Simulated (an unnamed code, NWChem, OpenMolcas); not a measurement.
## A small benchmark: dipole moment

6 molecules with halogens; the dipole moment in D, computed less measured. Shapes, held fixed at every level: PBE0-D4/def2-TZVP. No vibrational averaging. Dipoles are compared by magnitude; molecules under 1 D, whose direction can flip, are left out. Programs: unnamed code, NWChem 7.3.0, OpenMolcas 26.06. A level may come from different programs for different species; with the same settings they agree closely. Measured values: NIST CCCBDB.

Levels: A = B3LYP/6-31G* (spherical functions); B = PBE0/def2-SVP; C = M06-2X/6-311+G**.

```tsv
molecule	measured	A	B	C
PF3 (SMILES FP(F)F)	1.03	-0.06	+0.07	+0.46
CHCl3 (chloroform)	1.01	+0.24	+0.16	+0.21
SiH2Cl2 (dichlorosilane (DCS))	1.13	+0.43	+0.14	+0.60
SO2F2 (sulfuryl fluoride)	1.12	+0.06	-0.08	-0.17
C2H2Cl2 (cis-1,2-Dichloroethene)	1.90	+0.06	-0.12	+0.06
C2H4F2 (1,1-difluoroethane)	2.27	-0.33	-0.13	+0.21
```

**Question.** Which level does best on this set, which worst, and which err to one side?

**Answer.** 
```json
{"level": "B3LYP/6-31G* (spherical functions)", "kind": "global hybrid", "mean error": "+0.067", "mean absolute error": "0.197", "worst case": "SiH2Cl2"}
{"level": "PBE0/def2-SVP", "kind": "global hybrid", "mean error": "+0.007", "mean absolute error": "0.117", "worst case": "CHCl3"}
{"level": "M06-2X/6-311+G**", "kind": "global hybrid", "mean error": "+0.228", "mean absolute error": "0.285", "worst case": "SiH2Cl2"}
```

On this set PBE0/def2-SVP has the smallest mean absolute error and M06-2X/6-311+G** the largest. M06-2X/6-311+G** is too high in 5 of 6. The levels differ in basis as well as in method. The set is small.

Cost: PBE0-D4/def2-TZVP vibrational analysis in the unnamed code (4 runs, 4 to 8 atoms), 10 to 87 s each on 2 threads. The times give a sense of scale. Some hosts were shared, and the unnamed code was a development build.
